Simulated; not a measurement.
The calculation used an electronic-structure code, DFT PBE, scalar-relativistic, plane waves, PAW. All cells share a 420 eV cutoff and Γ-centred k meshes spaced about 0.3 Å⁻¹ or finer (0.25 for metals, 2π included). No spin polarisation.

Relaxed structures of Ta₂SiO₃, with energies over the first row. Coordination counts O atoms around Si and Ta (those within 1.25 times the shortest such distance or 1.15 times the sum of covalent radii; a plus sign parts nearer from farther groups; the shortest distance is added where it is long for a bond).

```json
{"#": "1", "form": "P-1", "sites": "Ta 2i, 2i; Si 2i; O 2i, 2i, 2i", "V (Å³/atom)": "14.3", "coordination": "Ta 4, Si 2+4 from 3.0 Å", "ΔE (meV/atom)": "0"}
{"#": "2", "form": "Imm2", "sites": "Ta 4d; Si 2a; O 4d, 2b", "V (Å³/atom)": "12.1", "coordination": "Ta 5, Si 6+2 from 2.7 Å", "ΔE (meV/atom)": "76"}
```

A further structure, relaxed alike:

```
Ta Si O
1.0
     3.03485    0.00000    0.00000
     0.00000    3.37670    4.14037
     0.00000   -3.37670    4.14037
Ta Si O
2 1 3
Direct
  0.50000 0.47118 0.47118
  0.00000 0.03512 0.03512
  0.00000 0.71593 0.71593
  0.50000 0.79639 0.17298
  0.50000 0.17298 0.79639
  0.00000 0.28840 0.28840
```

Q: Place it among the others.

A: It is the highest, 188 meV/atom above row 1, with space group Amm2 (No. 38) and 14.1 Å³/atom. The shortest distance is 2.02 Å (Ta–O) in this cell and 1.90 Å (Ta–O) in row 1. Row 1 holds Si–Si chains (shortest 2.52 Å); in this cell the shortest Si–Si distance is 3.03 Å. Around Ta on its first site lie 4 O at 2.11–2.14 Å, 2 Si at 2.53 Å and 2 Ta at 3.03 Å; Ta on its second site has 5 O at 2.02–2.10 Å, 1 Si at 2.64 Å and 2 Ta at 3.03 Å; around Si lie 3 Ta at 2.53–2.64 Å; around O on a site of symmetry m lie 3 Ta at 2.02–2.11 Å; 1 more site not described.

Spin–orbit coupling, which can matter for Ta, is left out. Trial moments fell under 0.15 μB along the way in P-1 and Amm2; another start might hold them. With atoms moved at random, row 1 and row 2 came back. The further cell had no clear such test and can be a saddle point.

Wall times, where recorded: PBE single point (4 runs, 6 to 12 atoms), 18 to 64 s each on one thread; PBE cell relaxation (3 runs, 6 to 12 atoms), 90 s to 5.8 min each on one thread; PBE phonon run, 9.5 min on 3 threads. They ran on Intel Xeon Platinum 8488C (Sapphire Rapids). Launch command of the longest: `dft run input.yaml --threads 3 --pin off --max-ram 7680MiB --backend cpu --events-out ev --progress --plain --runs-dir out`. This isn't a like-for-like benchmark. The hosts were shared with other jobs. The program was a development build.
